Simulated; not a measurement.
Computed with DFT PBE, scalar-relativistic, plane waves, PAW. All cells share a 420 eV cutoff and Γ-centred k meshes spaced at most about 0.3 Å⁻¹ (about 0.25 or finer for metals, 2π included). No spin polarisation.

Each guess is relaxed in cell and atoms at zero pressure, on a coarse mesh first where it starts far from rest and then on a converged one. The steps can't lower the symmetry of the start, but it can rise. Energies are static (0 K, no zero-point motion).

This guess for Al₂Pt isn't its lowest structure:

```
Al Pt
1.0
     4.06269    0.00000    0.00000
     0.00000    4.06269    0.00000
     0.00000    0.00000    5.89410
Al Pt
4 2
Cartesian
  2.0313 2.0313 0.7932
  0.0000 0.0000 1.7250
  2.0313 0.0000 5.8719
  0.0000 2.0313 5.8719
  2.0313 0.0000 2.9397
  0.0000 2.0313 2.9397
```

Task: Where does the relaxation end?

Result: P4mm at 16.2 Å³/atom → P4mm at 16.8 Å³/atom. Conventional cell: a = 2.888 Å, c = 6.024 Å. Around Al on its first site lie 4 Pt at 2.57 Å and 8 Al at 2.85–2.89 Å; around Al on its second site lie 1 Pt at 2.48 Å and 8 Al at 2.85–2.89 Å; Pt is surrounded by 5 Al at 2.48–2.57 Å and 4 Pt at 2.89 Å.

```
Al Pt
1.0
     2.88821    0.00000    0.00000
     0.00000    2.88821    0.00000
     0.00000    0.00000    6.02421
Al Pt
2 1
Direct
  0.00000 0.00000 0.73958
  0.50000 0.50000 0.07006
  0.50000 0.50000 0.48176
```

Task: Compare it with the lowest Al₂Pt structure at this level.

Result: It lies 0.44 eV/atom above the lowest of the 9 forms computed, a structure that the Crystallography Open Database (COD) lists, of the fluorite type. Space group Fm-3m (No. 225), cubic, a = 5.946 Å. Al has 4 Pt at 2.57 Å and 6 Al at 2.97 Å; around Pt lie 8 Al at 2.57 Å. That form has 17.5 Å³/atom and no gap on its mesh, nor has the guess's end. Counting all near atoms (those within 1.25 times the shortest distance at each site; a plus sign parts nearer from farther groups; a slash parts the counts of unlike sites), the guess's end has Al 1+8/4+8, Pt 5+4 and the lowest form has Al 4+6, Pt 8.

Spin–orbit coupling, which can matter for Pt, is left out. Some candidate types were left out of the draw beforehand, so a known form may be missing.
